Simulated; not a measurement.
An ordered 4-atom cell of BaSrO2 on the rocksalt lattice (R-3m) at its r2SCAN geometry, in a plane-wave code. The base run uses PBE on a modest mesh; each further run changes one setting, sensibly or not. Doubtful ones may also carry a cap on iterations. All numbers are computed, and spin polarisation is off unless an edit sets a moment.

Base input:
```yaml
crystal:
  lattice:
    - [1.8879223864, 1.089992498, 6.2066652774]
    - [-1.8879223864, 1.089992498, 6.2066652774]
    - [0.0, -2.179984996, 6.2066652774]
  atoms:
    - { symbol: Sr, position: [1.0, 0.0, 0.0] }
    - { symbol: Ba, position: [0.5, 0.5, 0.5] }
    - { symbol: O, position: [0.2551846626, 0.2551846626, 0.2551846626] }
    - { symbol: O, position: [0.7448153374, 0.7448153374, 0.7448153374] }
kpoints:
  mp_grid: { grid: [6, 6, 6] }
hamiltonian:
  xc: pbe
scf:
  occupations: { method: fixed }
  n_extra_bands: 5
output:
  forces: true
  stress: true
  eigenvalues: true
```

Base results:
```
Basis set: ecut = 420 eV, 1491 PW (Γ), FFT grids on a1−a3, a2−a3, a3
Symmetry: 12 space group operations
Space group: R-3m (ITA 166)
k-points: 32 of 216
SCF converged after 6 iterations
Free energy (F): -10634.084156 eV
Fermi energy:    8.124512 eV
--- Forces (eV/Å), atoms counted from 1 ---
  atom   1  Sr      0.00000      0.00000      0.00000
  atom   2  Ba      0.00000      0.00000      0.00000
  atom   3  O       0.00000      0.00000    -0.03790
  atom   4  O       0.00000      0.00000      0.03790
--- Stress (GPa, compression-positive) ---
        1.492012       0.000000       0.000000
        0.000000       1.492012       0.000000
        0.000000       0.000000       1.382140
  P = ⅓ Tr σ = 1.4554 GPa (14.554 kbar)
```
The gap over this mesh is 2.645 eV.

Command: `dft run input.yaml --threads 4 --pin off --max-ram 3686MiB --backend cpu --events-out ev --progress --plain --runs-dir out`. It took 1.7 s on 4 threads of Arm Neoverse N1 (shared host), load about 0.8 per core; peak host memory 0.45 GiB.

Task: These lines are set or replaced. What follows?
```yaml
scf:
  mixing: { preconditioner: kerker }
```

Result: It converges in 7 iterations against the base's 6. The result is the base's, as it should be for a key that only affects how the solution is found.

Task: What happens with this change?
```yaml
scf:
  mixing: { beta: 1.0 }
  max_iter: 56
```

Result: It converges in 6 iterations, as the base does. This key steers the way to the solution, not the solution: the results stay as they were.

Task: These lines are set or replaced. What follows?
```yaml
scf:
  occupations: { method: fermi_dirac, width: 0.2 }
```

Result: Energy, stress and gap stay within 1 meV an atom, 0.1 GPa and 0.005 eV of the base. The term −TS is -0.4 meV an atom.

The runs are scalar-relativistic, without spin-orbit coupling.
